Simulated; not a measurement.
## Structure optimisation: zinc, A15

Computed with DFT, RPBE, plane waves (420 eV) with PAW, scalar-relativistic. The PAW files were generated under PBE, with cores re-solved for the functional.

k-point mesh 5×5×5, Fermi-Dirac smearing 0.1 eV, no spin polarisation. Cell and atoms relax.

Starting structure:

```
Zn
1.0
     4.95539    0.00000    0.00000
     0.00000    4.95539    0.00000
     0.00000    0.00000    4.95539
Zn
8
Direct
  0.00000 0.00000 0.00000
  0.50000 0.50000 0.50000
  0.25000 0.00000 0.50000
  0.75000 0.00000 0.50000
  0.50000 0.25000 0.00000
  0.50000 0.75000 0.00000
  0.00000 0.50000 0.25000
  0.00000 0.50000 0.75000
```

**Question.** The pressure at the start is 3.5 GPa. By how much does the volume change?

**Answer.** From 15.21 to 16.03 Å³ per atom, 5.4 %. The final cell has a = 5.043 Å.

**Question.** How much energy does the relaxation gain?

**Answer.** 8.4 meV per atom.

Path of the relaxation (the plane waves are chosen anew near the end, which can shift the energy a little):

```csv
step,E − E(final) (meV/atom),V (Å³/atom),P (GPa),max force (eV/Å)
0,8.38,15.211,3.49,0.000
1,1.28,15.769,0.98,0.000
2,0.71,15.999,0.11,0.000
3,0.73,16.029,0.00,0.000
4,0.00,16.029,-0.01,0.000
```

The RPBE relaxation behind this (8 atoms in its input) took 5.6 s of wall time on 4 threads of Arm Neoverse V2, with a peak memory of 0.51 GiB. Command: `dft run input.yaml --threads 4 --pin off --max-ram 8192MiB --backend cpu --events-out ev --progress --plain --runs-dir out`. The host was shared, so the time is rough. The program was a development build.
